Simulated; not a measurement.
SrTe (CsCl type): gap against strain (isotropic on every length)

SrTe (CsCl type), relaxed with r2SCAN in a PAW code, then strained (isotropic on every length; changes of length per length, axes as in the cell below) with the atoms relaxed again within the symmetry that is left. The symmetry is Pm-3m (No. 221, cubic); a = 4.079 Å in the conventional setting, 33.93 Å³ an atom. Sr has 8 Te at 3.53 Å; Te has 8 Sr at 3.53 Å. The cell comes from a prototype generator: it can be a known phase or a hypothetical one. Spin polarisation is off.

```yaml
crystal:
  lattice:
    - [4.07897, 0.00000, 0.00000]
    - [0.00000, 4.07897, 0.00000]
    - [0.00000, 0.00000, 4.07897]
  atoms:
    - { symbol: Sr, position: [0.00000, 0.00000, 0.00000] }
    - { symbol: Te, position: [0.50000, 0.50000, 0.50000] }
```

Gaps are the least over each mesh (PBE 6×6×6, r2SCAN 6×6×6, HSE06 4×4×4 when unstrained) and the special points, which keep their unstrained names; stress is the change from the unstrained cell, compression positive.

```
strain (%)  gap, PBE (eV)  gap, r2SCAN (eV)  gap, HSE06 (eV)  edges, HSE06  mean stress, r2SCAN (GPa)  energy rise, r2SCAN (meV/atom)
     -0.84          0.431             0.866            1.043             M                      +1.02                             2.6
       0.0          0.472             0.908            1.082             M                       0.00                             0.0
     +1.75          0.550             0.985            1.154             M                      -1.78                            10.6
```

**Question.** Estimate the row for a strain of -3.34 %.

**Answer.**
```
strain (%)  gap, PBE (eV)  gap, r2SCAN (eV)  gap, HSE06 (eV)  edges, HSE06  mean stress, r2SCAN (GPa)  energy rise, r2SCAN (meV/atom)
     -3.34          0.289             0.725            0.907             M                      +4.82                            45.0
```

Between zero and the nearest strains the slope of the HSE06 gap against strain is +0.047 eV per percent for negative and +0.041 for positive strain.

No spin-orbit coupling is included; it can move band edges with weight on the heavy atoms by tenths of an eV.

The meshes of the hybrids are coarse, so their gaps aren't converged to the digits shown.

Run times: 15 timed runs behind this (inputs of 2 atoms) took 0.43 to 81 s of wall time each (median 4.2 s), on 2 to 4 threads of Arm Neoverse V1 (where recorded). Among them: PBE single point (3 runs), 0.43 to 3.2 s each on 4 threads; PBE band structure, 1.9 s on 2 threads; r2SCAN single point (4 runs), 0.8 to 4.9 s each on 2 to 4 threads; PBE relaxation, 4.2 s on 2 threads; r2SCAN relaxation, 5.1 s on 2 threads; HSE06 single point (4 runs), 8 to 81 s each on 2 to 4 threads. Launch command of the longest: `dft run input.yaml --threads 4 --pin off --max-ram 3686MiB --backend cpu --events-out ev --progress --plain --runs-dir out`. This isn't a like-for-like benchmark. Some hosts were shared, and the program was a development build.
